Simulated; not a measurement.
Relaxed sheet of LuSI:

```
CELL_PARAMETERS angstrom
4.02585 0.00000 0.00000
-2.01293 3.48649 0.00000
0.00000 0.00000 32.00000
ATOMIC_POSITIONS crystal
Lu 0.00000 0.00000 0.50973
S 0.33333 0.66667 0.54521
I 0.66667 0.33333 0.44506
```

Theory: DFT PBE+D3(BJ), scalar-relativistic, plane waves, PAW. Settings: cutoff 420 eV, Γ-centred mesh 9×9×1 on the computed 3-atom cell, Gaussian smearing of 0.02 eV; no spin polarisation. The sheet is isolated along c (Coulomb cut-off).

Atoms relax at each strain; gaps are the least on the k mesh and, where one was run, the band path; stress is positive in compression. Unstrained, the thickness is 3.205 Å; its gap was read on the k mesh alone and doesn't compare with the rows, so it is left out.

Under strain along x (y held):

| strain (%) | ΔE (meV/cell) | σxx (N/m) | σyy (N/m) | gap | thickness (Å) |
| --- | --- | --- | --- | --- | --- |
| -2 | 8.3 | 0.98 | 0.23 | 2.94 eV | 3.243 |
| +2 | ? | ? | ? | ? | ? |
| +5 | 47.3 | -2.08 | -0.60 | 3.20 eV | 3.112 |

Q: Fill in the missing row.

A: ΔE (meV/cell): 8.0, σxx (N/m): -0.88, σyy (N/m): -0.23, gap: 3.16 eV, thickness (Å): 3.164.

Spin-orbit coupling is left out, which matters for the bands of heavy elements. The sheet is a generated trial structure of the 1T type, which may not exist.

The stresses at ±2 % give C11 = 47 N/m along the strain and C12 = 11 N/m across it. The energy's curvature, (ΔE₊ + ΔE₋)/(ε²·A) with A = 14.04 Å², gives 47 N/m for C11.

Wall times with 3 atoms in the input, where recorded: PBE+D3(BJ) cell relaxation, 29 s; PBE+D3(BJ) relaxation (3 runs), 94 s to 1.9 min each. They ran on 2 threads of Arm Neoverse V1. Launch command: `dft run input.yaml --threads 2 --pin off --max-ram 5632MiB --backend cpu --events-out ev --progress --plain --runs-dir out`. Each time covers all that its run computed. The hosts were shared, so the times are rough. The program was a development build.
